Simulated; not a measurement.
**Structure optimisation: magnesium, dhcp**

Computed with DFT, RPBE, plane waves (420 eV) with PAW, scalar-relativistic. (PAW data from PBE, frozen cores regenerated.)

k-point mesh 11×11×3, Fermi-Dirac smearing 0.1 eV, no spin polarisation. Cell and atoms relax.

Starting structure:

```yaml
crystal:
  lattice:
    - [3.2030520135, 0.0, 0.0]
    - [-1.6015260067, 2.7739244133, 0.0]
    - [0.0, 0.0, 10.461167876]
  atoms:
    - { symbol: Mg, position: [0.0, 0.0, 0.0] }
    - { symbol: Mg, position: [0.0, 0.0, 0.5] }
    - { symbol: Mg, position: [0.3333333333, 0.6666666667, 0.25] }
    - { symbol: Mg, position: [0.6666666667, 0.3333333333, 0.75] }
hamiltonian:
  xc: rpbe
  pseudopotentials:
    kind: paw
    paw:
      Mg: "pseudopotentials/Mg.paw"
basis:
  ecutwfc: 420
  fft_grid_basis: typed
kpoints:
  mp_grid: { grid: [11, 11, 3], shift: [0, 0, 0] }
magnetization:
  spin_polarized: false
scf:
  occupations: { method: fermi_dirac, width: 0.1 }
relax:
  max_steps: 60
  f_tol: 0.01
  cell: {}
output:
  write_density: true
  write_potential: true
  elf: true
  volumetric_format: npy
```

Question: The pressure at the start is 0.8 GPa. By how much does the volume change?

Answer: From 23.24 to 23.77 Å³ per atom, 2.3 %. The final cell has a = 3.232 Å, c = 10.512 Å (c/a = 3.253).

Question: How much energy does the relaxation gain?

Answer: 1.4 meV per atom.

Cost: the RPBE relaxation behind this (4 atoms in its input) took 4.7 s on 2 threads (processor not recorded). The program was a development build.
